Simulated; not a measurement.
All numbers below come from an electronic-structure code, DFT PBE, scalar-relativistic, plane waves, PAW. All cells share a 420 eV cutoff and Γ-centred k meshes spaced at most about 0.3 Å⁻¹ (about 0.25 or finer for metals, 2π included). No spin polarisation.

All energies are static (0 K, no zero-point motion).

Compare these two cells of ZrGe2Pd3, each relaxed at this level.

A.

```cif
data_structure
_symmetry_space_group_name_H-M 'P-3m1'
_symmetry_Int_Tables_number 164
_cell_length_a 4.3524
_cell_length_b 4.3524
_cell_length_c 6.0298
_cell_angle_alpha 90.000
_cell_angle_beta 90.000
_cell_angle_gamma 120.000
_cell_volume 98.92
loop_
_atom_site_label
_atom_site_type_symbol
_atom_site_symmetry_multiplicity
_atom_site_Wyckoff_symbol
_atom_site_fract_x
_atom_site_fract_y
_atom_site_fract_z
_atom_site_occupancy
Zr1 Zr 1 a 0.00000 0.00000 0.00000 1
Ge1 Ge 2 d 0.33333 0.66667 0.74753 1
Pd1 Pd 2 d 0.33333 0.66667 0.29530 1
Pd2 Pd 1 b 0.00000 0.00000 0.50000 1
```

B.

```cif
data_structure
_symmetry_space_group_name_H-M 'P4mm'
_symmetry_Int_Tables_number 99
_cell_length_a 3.1272
_cell_length_b 3.1272
_cell_length_c 10.0829
_cell_angle_alpha 90.000
_cell_angle_beta 90.000
_cell_angle_gamma 90.000
_cell_volume 98.60
loop_
_atom_site_label
_atom_site_type_symbol
_atom_site_symmetry_multiplicity
_atom_site_Wyckoff_symbol
_atom_site_fract_x
_atom_site_fract_y
_atom_site_fract_z
_atom_site_occupancy
Zr1 Zr 1 b 0.50000 0.50000 0.16042 1
Ge1 Ge 1 a 0.00000 0.00000 0.97284 1
Ge2 Ge 1 b 0.50000 0.50000 0.51372 1
Pd1 Pd 1 a 0.00000 0.00000 0.65073 1
Pd2 Pd 1 a 0.00000 0.00000 0.35833 1
Pd3 Pd 1 b 0.50000 0.50000 0.84395 1
```

Question: Which would you expect to be lower, and how large is the difference?

Answer: A is lower, by 131 meV/atom. A has space group P-3m1 (No. 164), 16.5 Å³/atom and no gap on its mesh; B has space group P4mm (No. 99), 16.4 Å³/atom and no gap. Counting Ge atoms around Pd and Zr (those within 1.25 times the shortest such distance or 1.15 times the sum of covalent radii; a plus sign parts nearer from farther groups; a slash parts the counts of unlike sites), A has Zr 6, Pd 4/6 and B has Zr 4+1, Pd 4/4+1. Both come from invented guesses.

Cells relaxed within their symmetry can be saddle points.
